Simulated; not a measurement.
**Structure search for Sn₃TeS₂**

Theory: DFT PBE, scalar-relativistic, plane waves, PAW. Settings: cutoff 420 eV, Γ-centred meshes spaced at most about 0.3 Å⁻¹, and about 0.25 Å⁻¹ or finer for metals (2π included), Gaussian smearing. No spin polarisation.

The zero of energy is the elements' standard structures at the same level; no fitted shifts are applied. The references include grey tin.

All energies are static (0 K, no zero-point motion). Larger cells and other orderings weren't all tried, so the list isn't exhaustive. The k mesh leaves some 4 meV/atom of noise in the energy of each metallic cell. Weakly bound directions are ill-defined at this level, which has no dispersion term (Cmcm, P3m1, P-4m2), and this can change margins and order among such cells. Spin–orbit coupling, which can matter for Te, is left out. Kohn–Sham gaps at this level usually fall short of measured ones. The missing spin–orbit coupling can work the other way here. The zero gap of P-4m2 may come from the functional, which often closes small gaps. The reference forms of S and Te are held partly by dispersion forces, which this level lacks.

Invented guesses were relaxed alike, and ends that match in structure were merged. ΔE counts from the first row. Coordination counts S or Te atoms around Sn (for each partner element, those within 1.25 times its shortest distance or 1.15 times the sum of covalent radii, where it is the nearest in units of that sum or under 1.3; a plus sign parts groups by distance over the sum of covalent radii; the shortest distance is added where it exceeds 1.18 times the sum of covalent radii; a slash parts the counts of unlike sites). The ends were matched against large subsets of the Crystallography Open Database and the Materials Project, so a missing match doesn't prove that a structure is unreported.

```tsv
#	reached from	type and space group	atoms	Å³/atom	coordination	ΔE (meV/atom)	gap on mesh (eV)	in databases
1	a relaxed cell, shaken at random and relaxed again	Cm (No. 8)	6	28.0	Sn 6	0	0.12	no match
2	a cell proposed by chemical analogy	P-3m1 (No. 164)	6	27.4	Sn 6/6 from 3.0 Å	3	0.20	no match
3	a cell proposed by chemical analogy	Immm (No. 71)	6	27.7	Sn 6	29	0.05	no match
4	a cell proposed by chemical analogy	Cmcm (No. 63)	12	28.1	Sn 1+4/5	37	0.24	no match
5	a cell proposed by chemical analogy	I4/mmm (No. 139)	6	27.9	Sn 6	46	0.02	no match
6	Dy2Ga3Ni type (P3m1)	P3m1 (No. 156)	6	33.9	Sn 3	55	0.10	no match
7	Ti2CuSb3 type (P-4m2)	P-4m2 (No. 115)	6	28.8	Sn 4/1+4	114	0.00	no match
```

The lowest: Space group Cm (No. 8), monoclinic, a = 7.570 Å, b = 4.269 Å, c = 10.381 Å, β = 90.7°. Sn on its first site is surrounded by 3 S at 2.76–2.83 Å and 3 S at 3.14–3.23 Å; around Sn on its second site lie 1 S at 2.77 Å, 2 Te at 3.08 Å, 2 S at 3.11 Å and 1 Te at 3.32 Å; Sn on its third site is surrounded by 2 S at 2.83 Å, 1 Te at 3.06 Å, 1 S at 3.17 Å and 2 Te at 3.27 Å; around Te lie 3 Sn at 3.06–3.08 Å and 3 Sn at 3.27–3.32 Å; around S on its first site lie 3 Sn at 2.76–2.83 Å and 3 Sn at 3.14–3.17 Å; 1 more site not described. Its energy over the elements is −0.355 eV/atom. A negative formation energy is needed for stability but isn't enough: competing phases decide. An observed structure of this formula, if there is one, may be missing.

```
Sn Te S
1.0
     3.78521   -2.13461    0.00000
     3.78521    2.13461    0.00000
    -0.12718    0.00000   10.37995
Sn Te S
3 1 2
Direct
  0.97849 0.97849 0.50175
  0.65022 0.65022 0.81204
  0.31869 0.31869 0.19167
  0.00951 0.00951 0.99900
  0.68552 0.68552 0.34158
  0.35268 0.35268 0.65396
```

The second: Space group P-3m1 (No. 164), trigonal, a = 4.270 Å, c = 10.418 Å. Sn on a site of symmetry -3m is surrounded by 6 S at 2.95 Å; Sn on a site of symmetry 3m has 3 S at 2.94 Å and 3 Te at 3.16 Å; Te is surrounded by 6 Sn at 3.16 Å; around S lie 6 Sn at 2.94–2.95 Å. Counting S or Te atoms around Sn, the first has Sn 6 and the second has Sn 6/6 from 3.0 Å. Cells relaxed within their symmetry can be saddle points.

Space group P-3m1 (No. 164). a = 4.270 Å, b = 4.270 Å, c = 10.418 Å, α = 90.00°, β = 90.00°, γ = 120.00°
```csv
atom,site,symmetry,x,y,z
Sn,1b,-3m.,0.0000,0.0000,0.5000
Sn,2d,3m.,0.3333,0.6667,0.8099
Te,1a,-3m.,0.0000,0.0000,0.0000
S,2d,3m.,0.3333,0.6667,0.3442
```

Some candidate types were left out of the draw beforehand, so a known form may be missing.
